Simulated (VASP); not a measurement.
A run of VASP 6.6.1 is set up as follows.

INCAR

```
SYSTEM = BeSe
PREC = Accurate
ENCUT = 520
EDIFF = 1E-7
ISMEAR = 0
SIGMA = 0.5
LREAL = .False.
LASPH = .True.
NELM = 100
ALGO = Fast
ISIF = 2
LWAVE = .False.
LCHARG = .False.
GGA = PE
NBANDS = 16
```

File KPOINTS:

```
regular mesh
0
Gamma
  6 6 4
  0 0 0
```

The input POSCAR:

```
BeSe
1.0
    3.6396072255      0.0000000000      0.0000000000
   -1.8198036128      3.1519923170      0.0000000000
    0.0000000000      0.0000000000      6.0026463378
Be Se
2 2
Direct
    0.3333333333      0.6666666667      0.0005955242
    0.6666666667      0.3333333333      0.5005955242
    0.3333333333      0.6666666667      0.3744044758
    0.6666666667      0.3333333333      0.8744044758
```

Potentials or basis: VASP PAW PBE potentials, release 64 (Be, Se).

Launch:

```sh
$ cat potpaw_PBE.64/Be/POTCAR potpaw_PBE.64/Se/POTCAR > POTCAR
$ mpirun -np 1 vasp_std > vasp.out
```

Q: Estimate the pressure.

A: 0.9 GPa.

Q: Predict the band gap on the k mesh.

A: 3.28 eV, indirect (least direct gap 3.98 eV).

Q: Predict the largest force.

A: 0.003 eV/Å.

Stress tensor (GPa, compression positive):
```
0.90 0.00 0.00
0.00 0.90 0.00
0.00 0.00 0.82
```

A k mesh can miss the band edges. A hybrid or GW would open this gap; PBE tends to underestimate it.

The PBE single point behind this (4 atoms in its input) took 11 s on one MPI rank of Intel Xeon 6975P-C (Granite Rapids). The host was shared with other jobs, which can slow a run.
